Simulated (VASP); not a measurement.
ScCu:

```
CELL_PARAMETERS angstrom
0.00000 2.48854 2.48854
2.48854 0.00000 2.48854
2.48854 2.48854 0.00000
ATOMIC_POSITIONS crystal
Sc 0.00000 0.00000 0.00000
Cu 0.50000 0.50000 0.50000
```

The cell was built by a generator and needn't be a form met in nature.

```yaml
Program: VASP 6.6.1
Task: relaxation of cell and atoms
Functional: revTPSS
Potentials_or_basis: VASP PAW PBE potentials, release 64 (Sc_sv, Cu)
Cutoff: 600 eV
k_mesh: 9 × 9 × 9
Occupations: methfessel-paxton, width 0.1 eV
Spin: no spin polarisation
```

At the start: pressure 24.4 GPa; volume 15.41 Å³/atom.

Question: How do energy, volume and symmetry change on relaxing?

Answer: Over 10 steps the energy falls by 216.1 meV/atom and the volume is 18.76 Å³/atom (+21.7 %); space group Fm-3m (No. 225, to 0.05 Å).

Step by step:
| step | energy change (eV) | largest force (eV/Å) | pressure (GPa) | volume (Å³) |
| --- | --- | --- | --- | --- |
| 1 | 0.0000 | 0.0000 | 24.38 | 30.82 |
| 2 | -0.2885 | 0.0000 | -8.00 | 42.51 |
| 3 | -0.4322 | 0.0000 | 0.10 | 37.49 |
| 4 | -0.4321 | 0.0000 | -0.45 | 37.64 |
| 5 | -0.4320 | 0.0000 | 0.27 | 37.37 |
| 6 | -0.4322 | 0.0000 | -0.27 | 37.53 |
| 7 | -0.4321 | 0.0000 | 0.07 | 37.45 |
| 8 | -0.4322 | 0.0000 | 0.12 | 37.47 |
| 9 | -0.4322 | 0.0000 | 0.06 | 37.50 |
| 10 | -0.4322 | 0.0000 | 0.02 | 37.52 |

Final structure:
```xyz
2
Lattice="0.0000 2.6571 2.6571 2.6571 0.0000 2.6571 2.6571 2.6571 0.0000" Properties=species:S:1:pos:R:3 pbc="T T T"
Sc    2.6571    2.6571    0.0000
Cu    2.6571    2.6571    2.6571
```

Caveat: the volume moved by over 15 % at a fixed basis, so the end points are rough; the PAW data sets were made with another functional, which shifts forces and pressure a little.

The revTPSS cell relaxation behind this (2 atoms in its input) needed 6.5 min of wall time on one MPI rank of Intel Xeon Platinum 8488C (Sapphire Rapids). Launch command: `mpirun -np 1 vasp_std > vasp.out`. The host was shared with other jobs.
